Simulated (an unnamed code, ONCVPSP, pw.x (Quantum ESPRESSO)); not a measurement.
# Equation-of-state test of one ONCV potential (tantalum (Ta))

ONCVPSP 4.0.1.1 (patched build) input, shortened (lines: element, Z, core and valence counts, functional; n l f; lmax; l rc ep ncon nbas qcut; lloc lpopt rc5 dvloc0; l nproj debl; icmod fcfact rcfact), PBE, scalar-relativistic:

```
  Ta 73.00   10    4        4      upf
    1    0    2.00
    2    0    2.00
    2    1    6.00
    3    0    2.00
    3    1    6.00
    3    2   10.00
    4    0    2.00
    4    1    6.00
    4    2   10.00
    4    3   14.00
    5    0    2.00
    5    1    6.00
    5    2    3.00
    6    0    2.00
    2
    0    1.96    0.00    4    7    6.00
    1    2.74    0.00    3    7    6.10
    2    2.80    0.00    4    9    6.10
    4    4    1.34    0.00
    0    2    1.20
    1    2    1.60
    2    2    1.10
    1    0.25    0.00
```

In the p channel the program set the typed energies aside and used -1.448, 0.050 Ha.

Atomic tests: cutoffs needed: 12 Ha and 16 Ha (the cutoffs (Ha) at which the residual kinetic energy of the hardest occupied pseudo-wave falls to 1 and 0.1 mHa per electron); ghost test: no bound ghost flagged; no localised positive-energy state flagged; largest excitation error: -45 meV (all-electron minus pseudo) for 5s2 5p6 5d2 6s0, out of 4 test configurations.

Crystal test: sc Ta in pw.x 7.5, no spin, 12³ k-points, Fermi–Dirac smearing 0.01 Ry, cutoffs 50/200 Ry. The reference is all-electron LAPW (unnamed code) with the same functional, mesh and smearing; V0 and B0 come from Birch–Murnaghan fits to the pressures at five volumes. Errors are pseudo minus all-electron; Δ is the rms difference of the E(V) curves that follow from these fits, minima aligned, over ±6 % about the mean V0. Mesh and smearing are coarse, so the numbers serve the comparison and aren't converged zero-temperature values; the lattice is a test structure that the element need not adopt.

```json
{"V (Å³/atom)": "19.357", "P all-electron (GPa)": "10.29", "P pseudo (GPa)": "7.88"}
{"V (Å³/atom)": "19.867", "P all-electron (GPa)": "5.78", "P pseudo (GPa)": "3.65"}
{"V (Å³/atom)": "20.376", "P all-electron (GPa)": "1.79", "P pseudo (GPa)": "-0.11"}
{"V (Å³/atom)": "20.885", "P all-electron (GPa)": "-1.75", "P pseudo (GPa)": "-3.44"}
{"V (Å³/atom)": "21.395", "P all-electron (GPa)": "-4.87", "P pseudo (GPa)": "-6.39"}
```

All-electron: a0 = 2.742 Å (V0 = 20.63 Å³/atom), B0 = 143.1 GPa.

Pseudopotential: mean pressure error (GPa): -1.93; a0 (Å): 2.731; a0 error (%): -0.43; B0 error (%): -1.0; Δ (meV/atom): 8.4. The largest radius (2.80 bohr) exceeds half the bond length (2.58 bohr), so the spheres overlap, which is one possible source of error among others.

Task: At the middle volume, how do free energy and pressure move when the wave cutoff is lowered (ecutrho kept at four times it)?

Result:

| cutoff (Ry) | shift of F (meV/atom) | shift of P (GPa) |
| --- | --- | --- |
| 22 | +364.1 | -15.86 |
| 30 | +15.6 | -1.03 |
| 40 | -0.4 | +0.05 |

The run at the middle volume (84 k-points, 8 iterations) took about 16 s on one core of a shared host (Neoverse-N1, 64 threads, 124 GiB, load 56).
